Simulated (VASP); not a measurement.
## VASP inputs for InGaAs$_{2}$ (ordered alloy on zincblende lattice)

INCAR

```
NELM = 120
SIGMA = 0.02
ISMEAR = -1
PREC = Accurate
GGA = CA
LASPH = .TRUE.
LCHARG = .FALSE.
ENCUT = 520
LREAL = .FALSE.
NBANDS = 26
ISIF = 2
IBRION = -1
EDIFF = 1E-7
NSW = 0
LWAVE = .FALSE.
```

KPOINTS

```
KPOINTS created by Atomic Simulation Environment
0
Gamma
8 8 8
0 0 0
```

KPOINTS_OPT

```
special points
9
Reciprocal
0.0000000000 0.0000000000 0.0000000000 1
0.5000000000 0.0000000000 0.0000000000 1
0.5000000000 0.1874041083 -0.1874041083 1
0.8125958917 0.5000000000 0.1874041083 1
0.5000000000 0.5000000000 0.5000000000 1
0.3437020542 0.0000000000 -0.3437020542 1
0.6562979458 0.3437020542 0.0000000000 1
0.5000000000 0.5000000000 0.0000000000 1
0.6562979458 0.6562979458 0.1874041083 1
```

POSCAR

```
Ga In As
 1.0000000000000000
     2.0828439993424031    1.2025305436838809    6.8182496370231931
    -2.0828439993424031    1.2025305436838809    6.8182496370231931
    -0.0000000000000000   -2.4050610874171174    6.8182496370144881
 Ga  In  As
   1   1   2
Cartesian
  2.0828439993424026  1.2025305436838867  6.8159037844115833
 -0.0000000000000001 -0.0000000000246535 10.2173471150058255
  0.0000000000000000 -0.0000000000182779  7.5750749557696180
  0.0000000000000000 -0.0000000000434463 18.0057343761926916
```

VASP ran with the recommended LDA PAW datasets (36 valence electrons in the cell).

Task: Estimate the main results of this run.

Result: gap between bands v and c 0.00 eV; least direct gap 0.00 eV; pressure -2.1 GPa; largest force 0.05 eV/Å.

Band v is the last that the valence electrons fill when counted band by band, and c is the next. Levels in eV from the top of v:

| point | v−1 | v | c | c+1 |
| --- | --- | --- | --- | --- |
| Γ | -0.15 | 0.00 | 0.00 | 0.89 |
| L | -2.17 | -1.66 | 1.64 | 2.46 |
| B1 | -2.13 | -1.91 | 2.21 | 2.33 |
| B | -2.13 | -1.91 | 2.21 | 2.33 |
| Z | -0.41 | -0.41 | 0.47 | 1.65 |
| X | -2.23 | -1.90 | 1.99 | 3.09 |
| Q | -2.23 | -1.90 | 1.99 | 3.09 |
| F | -1.15 | -1.05 | 0.61 | 1.34 |

Time and hardware: the LDA single point behind this (4 atoms in its input) needed 3.7 min on one MPI rank of Intel Xeon 6975P-C. Command: `mpirun -np 1 vasp_std`. The host was shared with other jobs.
